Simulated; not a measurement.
Structures of SiSnGe2: which is lowest?

Plane-wave DFT with scalar-relativistic PAW potentials, cutoff 420 eV, Γ-centred meshes chosen by cell and gap, Gaussian smearing with energies taken to zero width. Every cell was relaxed (cell and atoms) in a run of its own, within the symmetry of its start. Functional: PBE.

Relaxed structures (starts from databases or built by putting these elements on another compound's sites):
A. R3m, 4 atoms in the computed cell, a = 4.174 Å, c = 20.544 Å; sites (symmetry × multiplicity) Si 3m × 3, Sn 3m × 3, Ge 3m × 3 + 3m × 3; start: built
B. P-4m2, 4 atoms in the computed cell, a = 4.160 Å, c = 5.937 Å; sites (symmetry × multiplicity) Si -4m2 × 1, Sn -4m2 × 1, Ge 2mm. × 2; start: built

Question: Rank them by energy. Could pressure change the order?

Answer:
```csv
structure,group,E − E(lowest) (meV/atom),V (Å³/atom),gap on mesh (eV)
B,P-4m2,0.0,25.68,0.00
A,R3m,12.2,25.83,0.00
```

B is lowest, 12 meV/atom under A. The lowest is also the densest of these, so pressure wouldn't bring one of the others in at first order. Other structures may lie lower than all of these, and vibrations aren't counted.

Timing: of two timed runs behind this (PBE cell relaxation; inputs of 4 atoms), the shorter needed 31 s of wall time and the longer 2.3 min, on 2 threads of Intel Xeon 6975P-C (Granite Rapids) or Intel Xeon Platinum 8259CL (Skylake/Cascade Lake). The hosts were shared with other jobs. The program was a development build.
